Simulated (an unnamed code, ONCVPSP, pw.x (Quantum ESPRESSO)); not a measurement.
## Equation-of-state test of one ONCV potential (Be (Z = 4))

```
Element                 : Be (Z = 4)
Generator               : ONCVPSP 4.0.1.1 (patched build)
Type                    : optimised norm-conserving Vanderbilt (ONCV)
Functional              : PBE
Relativity              : scalar-relativistic
Frozen core             : [He]
Valence charge          : 2
Reference configuration : 2s2
Partial waves           : 2s: rc 2.15 bohr, ncon 3, nbas 8, qcut 3.7 1/bohr, 2 projectors, debl 0.3 Ha; p scattering state at 0.47 Ha: rc 1.65 bohr, ncon 5, nbas 10, qcut 4.4 1/bohr, 2 projectors, debl 1.3 Ha; d scattering state at 0.41 Ha: rc 1.75 bohr, ncon 4, nbas 7, qcut 6.2 1/bohr, 2 projectors, debl 1.8 Ha
Local potential         : polynomial inside 1.65 bohr (lpopt 5, dvloc0 -1 Ha)
Core correction         : Teter function, fcfact 3.25, rcfact 1.94
```

In the p channel the program set the typed energies aside and used 0.050, 1.350 Ha.

Atomic tests: cutoffs needed: 4.3 Ha and 6.0 Ha (the cutoffs (Ha) at which the residual kinetic energy of the hardest occupied pseudo-wave falls to 1 and 0.1 mHa per electron) The cutoffs count occupied waves only; projector 2 of the p channel, the hardest unoccupied one, needs 17 Ha at the loose tolerance.; ghost test: no bound ghost flagged; no localised positive-energy state flagged; largest excitation error: -24 meV (all-electron minus pseudo) for 2s0 2p1, out of 4 test configurations.

Crystal test: bcc Be in pw.x 7.5, no spin, 18³ k-points, Fermi–Dirac smearing 0.01 Ry, cutoffs 50/200 Ry. The reference is all-electron LAPW (unnamed code) with the same functional, mesh and smearing; V0 and B0 come from Birch–Murnaghan fits to the pressures at five volumes. Errors are pseudo minus all-electron; Δ is the rms difference of the E(V) curves that follow from these fits, minima aligned, over ±6 % about the mean V0. Mesh and smearing are coarse, so the numbers serve the comparison and aren't converged zero-temperature values; the lattice is a test structure that the element need not adopt.

All-electron: a0 = 2.501 Å (V0 = 7.82 Å³/atom), B0 = 122.0 GPa.

How far does the potential miss the all-electron equation of state?

mean pressure error (GPa): -2.09; a0 (Å): 2.488; a0 error (%): -0.54; B0 error (%): +9.6; Δ (meV/atom): 3.5. The largest radius (2.15 bohr) exceeds half the bond length (2.05 bohr), so the spheres overlap, which is one possible source of error among others. This is a poor potential for the solid.

| V (Å³/atom) | P all-electron (GPa) | P pseudo (GPa) |
| --- | --- | --- |
| 7.430 | 6.89 | 5.04 |
| 7.625 | 3.27 | 1.28 |
| 7.821 | 0.04 | -2.07 |
| 8.017 | -2.85 | -5.05 |
| 8.212 | -5.43 | -7.71 |

At the middle volume, how do free energy and pressure move when the wave cutoff is lowered (ecutrho kept at four times it)?

```tsv
cutoff (Ry)	shift of F (meV/atom)	shift of P (GPa)
22	+18.7	-0.23
30	+12.4	+0.58
40	+6.3	-0.07
```

The run at the middle volume (195 k-points, 4 iterations) took about 5.4 s on one core of a shared host (Neoverse-N1, 64 threads, 124 GiB, load 60).
